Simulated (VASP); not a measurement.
A run of VASP 6.6.1:

INCAR

```
PREC = Accurate
ENCUT = 520
EDIFF = 1E-7
ISMEAR = 1
SIGMA = 0.1
LREAL = F
LASPH = T
NELM = 100
ALGO = Fast
ISIF = 2
LWAVE = F
LCHARG = T
LDIPOL = T
IDIPOL = 3
DIPOL = 0.5 0.5 0.459
GGA = PE
LELF = T
LVHAR = T
LVACPOTAV = T
NBANDS = 70
```

KPOINTS

```
regular mesh
0
Gamma
  16 16 1
```

The input POSCAR:

```
TaWC
1.0
    3.1646185137      0.0000000000      0.0000000000
    0.0000000000      3.1646185137      0.0000000000
    0.0000000000      0.0000000000     25.8578461265
Ta C W
4 4 4
Direct
    0.0000000000      0.0000000000      0.2320378879
    0.5000000000      0.5000000000      0.3164455232
    0.0000000000      0.0000000000      0.4028829533
    0.5000000000      0.5000000000      0.4909162286
    0.5000000000      0.5000000000      0.2320378879
    0.0000000000      0.0000000000      0.3145144978
    0.5000000000      0.5000000000      0.4034780054
    0.0000000000      0.0000000000      0.4861306941
    0.0000000000      0.0000000000      0.5680735063
    0.5000000000      0.5000000000      0.6252581972
    1.0000000000      0.0000000000      0.6905498935
    0.5000000000      0.5000000000      0.7445447954
```

Potentials or basis: VASP PAW PBE potentials, release 64 (Ta_pv, C, W_sv).

The run is started by

```console
$ cat potpaw_PBE.64/Ta_pv/POTCAR potpaw_PBE.64/C/POTCAR potpaw_PBE.64/W_sv/POTCAR > POTCAR
$ mpirun -np 1 vasp_std > vasp.out
```

Hardware: 1 thread of Intel(R) Xeon(R) 6975P-C (Granite Rapids), on a shared host.

Task: How long does it take, and how much memory?

Result: Run time: 29 min on 1 thread of Intel(R) Xeon(R) 6975P-C (Granite Rapids), on a shared host, peak memory 0.76 GiB. Counts: scf iterations 64, k points 45.
